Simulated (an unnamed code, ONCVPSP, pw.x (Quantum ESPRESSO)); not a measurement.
From atom to crystal: ONCV potential for Ge

germanium, optimised norm-conserving Vanderbilt (ONCV), made with ONCVPSP 4.0.1.1 (patched build) (PBE, scalar-relativistic). Core [Ar] 3d10, reference 4s2 4p2. Waves: 4s: rc 1.75 bohr, ncon 4, nbas 8, qcut 3.3 1/bohr, 1 projector; 4p: rc 3.66 bohr, ncon 5, nbas 10, qcut 4 1/bohr, 2 projectors, debl 0.7 Ha. Local part: polynomial inside 1.30 bohr (lpopt 5, dvloc0 0 Ha). Core correction: Teter function, fcfact 4.5, rcfact 1.1.

Crystal test: fcc Ge in pw.x 7.5, no spin, 13³ k-points, Fermi–Dirac smearing 0.01 Ry, cutoffs 125/500 Ry. The reference is all-electron LAPW (unnamed code) with the same functional, mesh and smearing; V0 and B0 come from Birch–Murnaghan fits to the pressures at five volumes. Errors are pseudo minus all-electron; Δ is the rms difference of the E(V) curves that follow from these fits, minima aligned, over ±6 % about the mean V0. Mesh and smearing are coarse, so the numbers serve the comparison and aren't converged zero-temperature values; the lattice is a test structure that the element need not adopt.

| V (Å³/atom) | P all-electron (GPa) | P pseudo (GPa) |
| --- | --- | --- |
| 18.596 | 3.50 | -14.85 |
| 19.086 | 1.64 | -15.11 |
| 19.575 | 0.01 | -15.30 |
| 20.064 | -1.41 | -15.41 |
| 20.554 | -2.66 | -15.48 |

All-electron: a0 = 4.278 Å (V0 = 19.58 Å³/atom), B0 = 60.8 GPa.

Pseudopotential: mean pressure error (GPa): -15.45. The pressure does not cross zero within the volumes sampled, so no fit is given. The largest radius (3.66 bohr) exceeds half the bond length (2.86 bohr), so the spheres overlap, which is one possible source of error among others. This is a poor potential for the solid. The generator flags a localised state at positive energy (s at 1 eV).

**Question.** At the middle volume, how do free energy and pressure move when the wave cutoff is lowered (ecutrho kept at four times it)?

**Answer.**

| cutoff (Ry) | shift of F (meV/atom) | shift of P (GPa) |
| --- | --- | --- |
| 56 | +42.4 | -0.58 |
| 75 | +32.6 | -0.09 |
| 100 | +10.9 | -0.53 |

Input at the middle volume:

```
&control
  calculation='scf', prefix='x', pseudo_dir='./', outdir='./tmp', tstress=.true., disk_io='none'
/
&system
  ibrav=0, nat=1, ntyp=1, ecutwfc=125, ecutrho=500, nbnd=9,
  occupations='smearing', smearing='fd', degauss=0.01
/
&electrons
  conv_thr=1e-09, mixing_beta=0.4, electron_maxstep=70
/
ATOMIC_SPECIES
Ge 1.0 Ge.UPF
CELL_PARAMETERS angstrom
  0.00000000 2.13906472 2.13906472
  2.13906472 0.00000000 2.13906472
  2.13906472 2.13906472 0.00000000
ATOMIC_POSITIONS crystal
Ge 0.0000 0.0000 0.0000
K_POINTS automatic
13 13 13 0 0 0
```

```bash
pw.x < Ge.scf.in > Ge.scf.out
```

Lines of the output:

```
Message from routine setup:
     using ibrav=0 with symmetry is DISCOURAGED, use correct ibrav instead
     lattice parameter (alat)  =       5.7166  a.u.
     unit-cell volume          =     132.0986 (a.u.)^3
     number of electrons       =         4.00
     number of Kohn-Sham states=            9
     kinetic-energy cutoff     =     125.0000  Ry
     charge density cutoff     =     500.0000  Ry
     scf convergence threshold =      1.0E-09
     Exchange-correlation= PBE
     number of k points=    84  Fermi-Dirac smearing, width (Ry)=  0.0100
     iteration #  1     ecut=   125.00 Ry     beta= 0.40
     total energy              =      -8.74359271 Ry
     estimated scf accuracy    <       0.00258187 Ry
     iteration #  2     ecut=   125.00 Ry     beta= 0.40
     total energy              =      -8.74347211 Ry
     estimated scf accuracy    <       0.00072797 Ry
     iteration #  3     ecut=   125.00 Ry     beta= 0.40
     total energy              =      -8.74352626 Ry
     estimated scf accuracy    <       0.00001074 Ry
     iteration #  4     ecut=   125.00 Ry     beta= 0.40
     total energy              =      -8.74352703 Ry
     estimated scf accuracy    <       0.00000010 Ry
     iteration #  5     ecut=   125.00 Ry     beta= 0.40
     total energy              =      -8.74352707 Ry
     estimated scf accuracy    <          1.1E-09 Ry
     iteration #  6     ecut=   125.00 Ry     beta= 0.40
     the Fermi energy is     6.9882 ev
!    total energy              =      -8.74352707 Ry
     estimated scf accuracy    <          4.3E-10 Ry
     smearing contrib. (-TS)   =      -0.00224897 Ry
     The total energy is F=E-TS. E is the sum of the following terms:
     one-electron contribution =       3.47844523 Ry
     hartree contribution      =       0.09175439 Ry
     xc contribution           =      -3.23758856 Ry
     ewald contribution        =      -9.07388917 Ry
     convergence has been achieved in   6 iterations
          total   stress  (Ry/bohr**3)                   (kbar)     P=     -152.99
     Message from routine punch:
     Nothing written, as per user request (disk_io='none')
```

The run at the middle volume (84 k-points, 6 iterations) took about 70 s on one core of a shared host (Neoverse-N1, 64 threads, 124 GiB, load 52).
